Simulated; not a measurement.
**Nb3MoS8: rattling a relaxed structure**

The structure comes from a generated guess, relaxed at this level; another structure or a mixture of phases may lie lower.

All numbers below come from DFT PBE, scalar-relativistic, plane waves, PAW. Plane waves to 420 eV, a k mesh through Γ of 12×12×2 on the computed 12-atom cell and Gaussian smearing (0.10 eV); no spin polarisation.

The cell below (12 atoms, space group P-3m1 (No. 164)) is relaxed within its symmetry.

```
Nb Mo S
1.0
     3.34213    0.00000    0.00000
    -1.67106    2.89437    0.00000
     0.00000    0.00000   26.34706
Nb Mo S
3 1 8
Direct
  0.00000 0.00000 0.75244
  0.00000 0.00000 0.24756
  0.00000 0.00000 0.50000
  0.00000 0.00000 0.00000
  0.33333 0.66667 0.81151
  0.33333 0.66667 0.05712
  0.33333 0.66667 0.30664
  0.33333 0.66667 0.55907
  0.66667 0.33333 0.94288
  0.66667 0.33333 0.18849
  0.66667 0.33333 0.44093
  0.66667 0.33333 0.69336
```

For the test it was strained at random (σ = 1.5 % a component), the atoms were moved at random (σ = 0.05 Å), and all was relaxed again on a coarse 6×6×1 mesh (in the run’s order of axes) with 0.20 eV smearing, with no symmetry imposed.

Weakly bound directions are ill-defined at this level, which has no dispersion term. An odd number of electrons in the primitive cell allows no gap without spin; a larger cell or a magnetic state could open one.

Problem. Is the structure stable against such a distortion?

Solution. It returns, within 1 meV/atom of the unmoved cell on that mesh and with the same symmetry when read at 0.1 Å (P1 at 0.01 Å, so small strains and shifts remain). No instability shows in this cell; modes of other wave vectors, which need another repeat, aren't tested.

Wall times with 12 atoms in the input, where recorded: PBE single point, 5.4 s; PBE cell relaxation (2 runs), 1.9 to 2.6 min each. They ran on 4 threads of Intel Xeon at 2.5 GHz (Skylake/Cascade Lake). Launch command: `dft run input.yaml --threads 4 --pin off --max-ram 8192MiB --backend cpu --events-out ev --progress --plain --runs-dir out`. The times give a sense of scale, and aren't a controlled comparison. The hosts were shared, and the program was a development build.
